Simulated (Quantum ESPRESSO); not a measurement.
TiCl2:

```xyz
3
Lattice="3.3621 -2.0610 0.0000 3.3621 2.0610 0.0000 -0.0033 0.0000 4.7412" Properties=species:S:1:pos:R:3 pbc="T T T"
Ti    0.0000    0.0000    0.0000
Cl    4.6246    0.0000    1.3697
Cl    2.0962    0.0000    3.3715
```

The cell comes from a database or a generator and needn't be the stable form of this composition.

Base run:

* Program: Quantum ESPRESSO 7.5
* Functional: PBE
* Potentials or basis: SPMS 1.0 PBE
* Cutoff: 952 eV
* Density cutoff: 3810 eV
* k mesh: 5 × 5 × 4
* Occupations: gaussian, width 0.05 eV
* Spin: collinear spin, ferromagnetic start
* Starting moments: [2.0, 0.0, 0.0] μB
* Hubbard terms: Ti d U = 5 eV

Its results: band gap on the k mesh 3.41 eV, indirect (least direct gap 4.05 eV); pressure 3.4 GPa; net moment 2.00 μB per cell; site moments Ti +1.59; Cl -0.01 μB; largest force 1.355 eV/Å.

**Question.** After a change of settings the same cell gave: band gap on the k mesh 3.63 eV, indirect (least direct gap 4.25 eV); pressure 6.0 GPa; net moment 2.00 μB per cell; site moments Ti +1.60; Cl -0.02 μB; largest force 1.358 eV/Å. Which change was it?
A. functional from PBE to LDA
B. functional from PBE to PBEsol
C. functional from PBE to RPBE
D. functional from PBE to PW91

**Answer.** C.

RPBE binds less tightly than PBE, so the same cell stands under more pressure.

Caveats: an odd mesh through Γ misses points on the zone boundary, where band edges often lie; forces of over 1 eV/Å show positions far from the minimum, so gaps and moduli don't describe the material at rest (some runs); the potentials were made for another functional, which shifts forces and pressure (some runs).

Wall time of the runs with 3 atoms in the input: PBE+U single point, 85 s; PW91+U single point, 86 s; RPBE+U single point, 90 s; PBEsol+U single point, 99 s; LDA+U single point, 1.9 min. They ran on 2 MPI ranks of Arm Neoverse V1. Launch command of the longest: `OMP_NUM_THREADS=1 mpirun -n 2 pw.x -nk 2 -in pw.in > pw.out`. The times give a sense of scale, and aren't a controlled comparison. The hosts were shared with other jobs, which can slow a run.
